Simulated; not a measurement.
## From three elastic constants to directional properties of SiC

The calculation used an electronic-structure code, DFT HSE06, scalar-relativistic, plane waves, PAW. Cutoff 420 eV, 8×8×8 k-points (Γ-centred), fixed occupations. No spin polarisation.

The cell is fixed (symmetry leaves no force on the atoms) and stands under 0.1 GPa:
```
Si C
1.0
     0.00000    2.17420    2.17420
     2.17420    0.00000    2.17420
     2.17420    2.17420    0.00000
Si C
1 1
Direct
  0.00000 0.00000 0.00000
  0.25000 0.25000 0.25000
```

The cell is the ideal cubic zincblende prototype.

With ions relaxed, on the cubic axes: C11 = 417.5, C12 = 141.0, C44 = 260.7 GPa. The density is 3.239 g/cm³.

Question: Is the crystal stable against strain, and how anisotropic is it?

Answer: Born's conditions hold: C11 + 2C12 = 699.5, C11 − C12 = 276.5 and C44 = 260.7 GPa are all positive. B = (C11 + 2C12)/3 = 233.2 GPa. The two shear moduli are C44 and C′ = (C11 − C12)/2 = 138.2 GPa, so Zener's ratio is A = C44/C′ = 1.89: the tetragonal shear C′ is the soft one, as in many fcc and bcc metals and zincblende crystals. The Cauchy pressure C12 − C44 is -119.7 GPa; it would vanish for pair forces between atoms on inversion centres at zero pressure, and a negative value is usual with directional bonding, though many-body forces give one in some ionic oxides too.

Question: Give the sound speeds along the three symmetry directions.

Answer: The Christoffel equation gives ρv² for each branch:
```csv
direction,branch,ρv²,GPa,v (m/s)
[100],L,C11,417.5,11353
[100],T (×2),C44,260.7,8971
[110],L,(C11 + C12 + 2C44)/2,539.9,12911
[110],"T, u ∥ [001]",C44,260.7,8971
[110],"T, u ∥ [1-10]",(C11 − C12)/2,138.2,6533
[111],L,(C11 + 2C12 + 4C44)/3,580.8,13390
[111],T (×2),(C11 − C12 + C44)/3,179.1,7435
```

In a piezoelectric crystal some branches stiffen further, which is left out.

Question: How does Young's modulus depend on direction?

Answer: Inverting gives S11 = 2.888, S12 = -0.729, S44 = 3.836 TPa⁻¹. Along a unit vector (l, m, n), 1/E = S11 − 2(S11 − S12 − S44/2)(l²m² + m²n² + n²l²), where the last bracket is 0, 1/4 and 1/3 for [100], [110] and [111]: E = 346, 491 and 570 GPa. With A > 1 the body diagonal is stiffest. For a film on (001), the biaxial modulus is C11 + C12 − 2C12²/C11 = 463 GPa and the normal strain is −2C12/C11 = -0.68 times the in-plane one.

Cost: 2 runs of about 44 core-minutes in all, on Arm Neoverse V1 (shared hosts).

The elastic anisotropy of SiC comes from its resistance to shear, since a cubic crystal has the same linear compressibility in every direction. A pull along [100] combines a volume change with the soft tetragonal shear C′, whereas a pull along [111] combines the same volume response with the stiffer C44. Young's modulus therefore rises from 346 to 570 GPa.

The microscopic origin lies in the tetrahedral sp³ network. To first order, tetragonal shear changes the bond angles but not the bond lengths, so C′ measures mainly the angular stiffness. The shear behind C44 also stretches bonds, although an internal displacement of the two sublattices relieves part of that cost. Short, strong, partly polar Si–C bonds with stiff angles keep both shear moduli large, and even the slowest acoustic branch, the [110] transverse mode governed by C′, reaches 6533 m/s.

The positive Born combinations establish stability only against small homogeneous strains; they neither exclude soft phonons at finite wavevector nor rank zincblende against the hexagonal polytypes.
